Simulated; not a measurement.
Structure search for Nb2SiO2

All numbers below come from DFT PBE, scalar-relativistic, plane waves, PAW. All cells share a 420 eV cutoff and Γ-centred k meshes spaced at most about 0.3 Å⁻¹ (about 0.25 or finer for metals, 2π included). No spin polarisation.

Formation energies are uncorrected and refer to the elements' standard structures at the same level (O₂ as a molecule).

Temperature and zero-point effects are left out. Larger cells and other orderings weren't all tried, so the list isn't exhaustive. No dispersion correction is applied, so the spacing and binding between layers, chains or molecules are poorly described (P6_3/mmc, R-3m), and this can change margins and order among such cells. A magnetic state wasn't ruled out in cells without spin, among them I4/mmm at 12.8 Å³/atom, P6_3/mmc, I4/mmm at 11.9 Å³/atom, R-3m.

Invented guesses were relaxed alike, and ends that match in structure were merged. ΔE counts from the first row. Coordination counts O atoms around Nb and Si (those within 1.25 times the shortest such distance or 1.15 times the sum of covalent radii; the shortest distance is added where it is long for a bond). The ends were matched against large subsets of the Crystallography Open Database and the Materials Project, so a missing match doesn't prove that a structure is unreported.

```
#                         reached from  type and space group  atoms  Å³/atom           coordination  ΔE (meV/atom)  gap on mesh (eV)  in databases
1  a cell proposed by chemical analogy      I4/mmm (No. 139)      5     12.8  Nb 4, Si 8 from 3.2 Å              0              0.00      no match
2  a cell proposed by chemical analogy    P6_3/mmc (No. 194)     10     15.1  Nb 3, Si 2 from 3.2 Å             19              0.00      no match
3                Ba2CoN2 type (I4/mmm)      I4/mmm (No. 139)      5     11.9  Nb 5, Si 2 from 2.8 Å             83              0.00      no match
4                  Cr2Rh2C type (R-3m)        R-3m (No. 166)      5     15.6  Nb 3, Si 2 from 3.3 Å            112              0.00      no match
```

The lowest: Space group I4/mmm (No. 139), tetragonal, a = 3.451 Å, c = 10.743 Å. Around Nb lie 4 O at 2.13 Å, 4 Si at 2.83 Å and 1 Nb at 2.87 Å; Si has 8 Nb at 2.83 Å and 8 O at 3.19 Å; O has 4 Nb at 2.13 Å, 4 O at 2.44 Å and 4 Si at 3.19 Å. Its energy over the elements is −1.44 eV/atom. Whether it is stable depends on the other phases of the system, which aren't compared here. An observed structure of this formula, if there is one, may be missing.

```xyz
5
Lattice="-1.7257 1.7257 5.3713 1.7257 -1.7257 5.3713 1.7257 1.7257 -5.3713" Properties=species:S:1:pos:R:3 pbc="T T T"
Nb    0.0000    0.0000    3.9347
Nb    0.0000    0.0000    6.8080
Si    0.0000    0.0000    0.0000
O     0.0000    1.7257    2.6857
O     1.7257    0.0000    2.6857
```

The second: Space group P6_3/mmc (No. 194), hexagonal, a = 3.015 Å, c = 19.232 Å. Nb is surrounded by 3 O at 2.08 Å, 3 Si at 2.69 Å and 6 Nb at 3.02 Å; Si is surrounded by 6 Nb at 2.69 Å, 6 Si at 3.02 Å and 2 O at 3.19 Å; O is surrounded by 3 Nb at 2.08 Å, 6 O at 3.02 Å and 1 Si at 3.19 Å. The shortest distance is 2.13 Å (Nb–O) in the first and 2.08 Å (Nb–O) in the second. Cells relaxed within their symmetry can be saddle points. Some structure types and database cells were kept out of the candidates from the start, so a known form may be missing.
